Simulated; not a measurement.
All numbers below come from an electronic-structure code, DFT PBE, scalar-relativistic, plane waves, PAW. The screen uses 420 eV, coarse Γ-centred meshes (up to 0.6 Å⁻¹ on the start cell), Gaussian smearing of 0.2 eV, tolerances of 0.08 eV/Å and 0.8 GPa and 16 steps at most, with the symmetry of each start kept. Magnetic atoms start with parallel moments. Energies are free energies per atom, good to about 0.1 eV/atom between metallic cells, end volumes are rough, and groups of ends are read at 0.1 Å.

Two trial cells of Li₂RuBr₃, not yet relaxed:

A.

```yaml
crystal:
  lattice:
    - [3.99402, 0.00000, 0.00000]
    - [0.00000, 3.99402, 0.00000]
    - [0.00000, 0.00000, 8.79920]
  atoms:
    - { symbol: Li, position: [0.00000, 0.50000, 0.73150] }
    - { symbol: Li, position: [0.50000, 0.00000, 0.26850] }
    - { symbol: Ru, position: [0.00000, 0.00000, 0.00000] }
    - { symbol: Br, position: [0.00000, 0.50000, 0.38350] }
    - { symbol: Br, position: [0.50000, 0.00000, 0.61650] }
    - { symbol: Br, position: [0.50000, 0.50000, 0.00000] }
```

B.

```yaml
crystal:
  lattice:
    - [-2.99127, 2.99127, 4.53201]
    - [2.99127, -2.99127, 4.53201]
    - [2.99127, 2.99127, -4.53201]
  atoms:
    - { symbol: Li, position: [0.75000, 0.25000, 0.50000] }
    - { symbol: Li, position: [0.25000, 0.75000, 0.50000] }
    - { symbol: Ru, position: [0.00000, 0.00000, 0.00000] }
    - { symbol: Br, position: [0.50000, 0.00000, 0.50000] }
    - { symbol: Br, position: [0.00000, 0.50000, 0.50000] }
    - { symbol: Br, position: [0.50000, 0.50000, 0.00000] }
```

**Question.** Compare their energies before and after the relaxation.

**Answer.** As given, A is lower by 0.48 eV/atom. Relaxed, A is lower by 0.70 eV/atom, so the order holds. A goes from P-4m2 at 23.4 Å³/atom to P-4m2 at 24.3 Å³/atom and gains 0.27 eV/atom. B goes from I4/mmm at 27.0 Å³/atom to I4/mmm at 32.2 Å³/atom and gains 0.04 eV/atom. The closest pair in A goes from Ru–Br at 2.82 Å to Li–Br at 2.62 Å. The closest pair in B goes from Li–Br at 2.27 Å to Li–Br at 2.33 Å. At the end: counting Br atoms around Li and Ru (those within 1.25 times the shortest such distance or 1.15 times the sum of covalent radii; the shortest distance is added where it is long for a bond), A has Li 5, Ru 4 and B has Li 2, Ru 4 from 3.2 Å.

Weakly bound directions are ill-defined at this level, which has no dispersion term (P-4m2), and this can change margins and order among such cells. Other magnetic orders may lie lower.

Of two of the runs behind this (PBE cell relaxation; inputs of 6 atoms), the shorter needed 12 s of wall time and the longer 27 s, on one thread of AMD EPYC 9R45 (Zen 5). Launch command: `dft run input.yaml --threads 1 --pin off --max-ram 2560MiB --backend cpu --events-out ev --progress --plain --runs-dir out`. The hosts were shared, and the program was a development build.
